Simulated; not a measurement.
A single-point calculation of PbHfO3, cubic perovskite with the program, at the level r2SCAN. The cell was relaxed beforehand with r2SCAN.

Input (YAML):
```yaml
crystal:
  lattice:
    - [4.1319958926, 0.0, 0.0]
    - [0.0, 4.1319958926, 0.0]
    - [0.0, 0.0, 4.1319958926]
  atoms:
    - { symbol: Pb, position: [0.0, 0.0, 0.0] }
    - { symbol: Hf, position: [0.5, 0.5, 0.5] }
    - { symbol: O, position: [0.5, 0.5, 0.0] }
    - { symbol: O, position: [0.5, 0.0, 0.5] }
    - { symbol: O, position: [0.0, 0.5, 0.5] }
kpoints:
  mp_grid: { grid: [6, 6, 6] }
  band_path:
    path:
      - [0.0, 0.0, 0.0]
      - [0.0, 0.5, 0.0]
      - [0.5, 0.5, 0.0]
      - [0.5, 0.5, 0.5]
      - [0.0, 0.0, 0.5]
    npoints: 1
hamiltonian:
  xc: r2scan
scf:
  occupations: { method: fixed }
  n_extra_bands: 5
output:
  forces: true
  stress: true
  eigenvalues: true
```

Command: `dft run input.yaml --threads 4 --pin off --max-ram 7372MiB --backend cpu --events-out ev --progress --plain --runs-dir out`.

Q: It took 1.6 s on 4 threads of Intel(R) Xeon(R) 6975P-C (Granite Rapids) (shared host). What peak of host memory did it reach?

A: About 0.61 GiB.

The log, with set-up remarks and timings taken out:
```
scf.n_extra_bands = 5 over 29 filled bands (N_el = 58.0): the run solves 34 bands
Functional definition: r2SCAN
Crystal: 5 atoms, lattice volume = 70.547 Å³
Basis set: ecut = 500 eV, 1791 PW (Γ)
Symmetry: 48 space group operations
Space group: Pm-3m (ITA 221)
k-points: 20 of 216
preconditioner: auto → Resta (q_TF=auto, 2.641 Å⁻¹)  ε∞=4.7  [insulator: Δε(μ)=3.054 eV  ℏωp=33.1 eV]
Free energy (F): -29365.462523 eV
Fermi energy:    11.179279 eV
--- Stress (GPa, compression-positive) ---
        0.005952       0.000000       0.000000
        0.000000       0.005952       0.000000
        0.000000       0.000000       0.005952
  P = ⅓ Tr σ = 0.0060 GPa (0.060 kbar)
```

Levels at the listed points, from bands.tsv (eV from the Fermi energy, bands near the gap, counted from 0):
```tsv
# k_distance	band_24	band_25	band_26	band_27	band_28	band_29	band_30	band_31	band_32
# fermi_ev = 11.179279
# [0, 0, 0] at k_distance = 0.000000
# [0, 0.5, 0] at k_distance = 0.760309
# [0.5, 0.5, 0] at k_distance = 1.520618
# [0.5, 0.5, 0.5] at k_distance = 2.280926
# [0, 0, 0.5] at k_distance = 3.356165
# levels_relative_to = fermi_ev
0.000	-1.022	-1.022	-0.424	-0.424	-0.424	4.805	4.805	4.805	7.109
0.760	-1.772	-1.251	-0.465	-0.465	0.000	2.914	4.860	5.791	5.791
1.521	-2.083	-2.083	-1.526	-1.013	-0.028	4.948	5.004	5.004	7.147
2.281	-3.998	-3.998	-0.055	-0.055	-0.055	6.336	6.336	6.336	8.671
3.356	-1.772	-1.251	-0.465	-0.465	0.000	2.914	4.860	5.791	5.791
```
In order the rows are Γ, X, M, R, X.

With r2SCAN the gap is 2.91 eV and direct, at X. The gap is the least over the mesh and the extra points. The mean stress is close to zero (0.01 GPa).

The cell comes from a prototype generator: it can be a known phase or a hypothetical one. Spin polarisation is off.

Spin-orbit coupling is left out; in compounds of Pb, Bi, Tl or Hg it can lower a gap by up to about 1 eV, split its edges or invert the bands.
